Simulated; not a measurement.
Computed with an electronic-structure code, DFT PBE, scalar-relativistic, plane waves, PAW. All cells share a 420 eV cutoff and Γ-centred k meshes spaced about 0.3 Å⁻¹ or finer (0.25 for metals, 2π included). No spin polarisation.

Temperature and zero-point effects are left out.

Two relaxed structures of Lu₃HfBe₄:

A.

```
Lu Hf Be
1.0
     3.23068    1.86523    4.02622
    -3.23068    1.86523    4.02622
     0.00000   -3.73047    4.02622
Lu Hf Be
3 1 4
Direct
  0.83465 0.32804 0.83465
  0.83465 0.83465 0.32804
  0.32804 0.83465 0.83465
  0.23845 0.23845 0.23845
  0.55858 0.23095 0.55858
  0.55858 0.55858 0.23095
  0.23095 0.55858 0.55858
  0.82503 0.82503 0.82503
```

B.

```
Lu Hf Be
1.0
    -3.26008    3.26008    3.26008
     3.26008   -3.26008    3.26008
     3.26008    3.26008   -3.26008
Lu Hf Be
3 1 4
Direct
  0.00000 0.50000 0.50000
  0.50000 0.00000 0.50000
  0.50000 0.50000 0.00000
  0.00000 0.00000 0.00000
  0.50000 0.50000 0.50000
  0.00000 0.00000 0.50000
  0.00000 0.50000 0.00000
  0.50000 0.00000 0.00000
```

Question: Which form is favoured at zero pressure, and by what margin per atom?

Answer: B is lower, by 231 meV/atom. A has space group R3m (No. 160), 18.2 Å³/atom and no gap on its mesh; B has space group Im-3m (No. 229), 17.3 Å³/atom and no gap. Counting all near atoms (those within 1.25 times the shortest distance at each site; a plus sign parts nearer from farther groups; a slash parts the counts of unlike sites), A has Lu 5+4, Hf 3+9, Be 2+1/9 and B has Lu 8+6, Hf 8+6, Be 8+6. The denser one is the lower, and pressure would at first widen the difference. Even the lower one lies +0.06 eV/atom against the reference forms of the elements (uncorrected), so neither is stable at this level. Both come from trial cells of a structure search.

Spin–orbit coupling, which can matter for Hf, is left out. Cells relaxed within their symmetry can be saddle points.

Of two of the runs behind this (PBE cell relaxation; inputs of 8 atoms), the shorter took 3.3 min of wall time and the longer 7 min, on one thread of Intel Xeon at 2.5 GHz (Skylake/Cascade Lake). Launch command: `dft run input.yaml --threads 1 --pin off --max-ram 2560MiB --backend cpu --events-out ev --progress --plain --runs-dir out`. The hosts were shared with other jobs. The program was a development build.
